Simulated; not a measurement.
Theory: DFT PBE, scalar-relativistic, plane waves, PAW. Settings: cutoff 420 eV, Γ-centred meshes spaced at most about 0.3 Å⁻¹ (2π included), Gaussian smearing. No spin polarisation.

Each guess is relaxed in cell and atoms at zero pressure, on a coarse mesh first where it starts far from rest and then on a converged one. The steps can't lower the symmetry of the start, but it can rise. Energies are static (0 K, no zero-point motion).

Two unrelaxed guesses for GaB2As3:

Guess 1.

Space group I-4m2 (No. 119). a = 3.679 Å, b = 3.679 Å, c = 15.607 Å, α = 90.00°, β = 90.00°, γ = 90.00°
```tsv
atom	site	symmetry	x	y	z
Ga	2a	-4m2	0.0000	0.0000	0.0000
B	4e	2mm.	0.5000	0.5000	0.1667
As	4f	2mm.	0.0000	0.5000	0.0833
As	2d	-4m2	0.5000	0.0000	0.2500
```

Guess 2.

Space group P3m1 (No. 156). a = 3.679 Å, b = 3.679 Å, c = 9.011 Å, α = 90.00°, β = 90.00°, γ = 120.00°
| atom | site | symmetry | x | y | z |
| --- | --- | --- | --- | --- | --- |
| Ga | 1b | 3m. | 0.3333 | 0.6667 | 0.6667 |
| B | 1a | 3m. | 0.0000 | 0.0000 | 0.0000 |
| B | 1c | 3m. | 0.6667 | 0.3333 | 0.3333 |
| As | 1a | 3m. | 0.0000 | 0.0000 | 0.7500 |
| As | 1b | 3m. | 0.3333 | 0.6667 | 0.4167 |
| As | 1c | 3m. | 0.6667 | 0.3333 | 0.0833 |

Problem. Do they relax into the same structure? If not, which is lower?

Solution. No. Guess 1 ends lower, by 36 meV/atom. Guess 1: I-4m2 at 17.6 Å³/atom → I-4m2 at 16.8 Å³/atom; Guess 2: P3m1 at 17.6 Å³/atom → P3m1 at 16.9 Å³/atom. Counting As atoms around B and Ga (those within 1.25 times the shortest such distance or 1.15 times the sum of covalent radii, 1.27 where that leaves under three), the end of guess 1 and the end of guess 2 both have Ga 4, B 4. End of guess 1. Conventional cell: a = 3.583 Å, c = 15.706 Å. Around Ga lie 4 As at 2.40 Å; around B lie 4 As at 2.13–2.14 Å; As on a site of symmetry 2mm is surrounded by 2 B at 2.13 Å and 2 Ga at 2.40 Å; 1 more site not described. End of guess 2. Conventional cell: a = 3.607 Å, c = 9.006 Å. Ga has 4 As at 2.34–2.46 Å; B on its first site is surrounded by 4 As at 2.08–2.18 Å; As on its first site has 1 B at 2.08 Å and 3 Ga at 2.34 Å; 3 more sites not described.

Ends held by symmetry can be saddle points. Neither end is the lowest form computed: that has Ga and B ordered on wurtzite sites, space group Cmc2_1 (No. 36) and lies 62 meV/atom below the better end. Some structure types and database cells were kept out of the candidates from the start, so a known form may be missing.
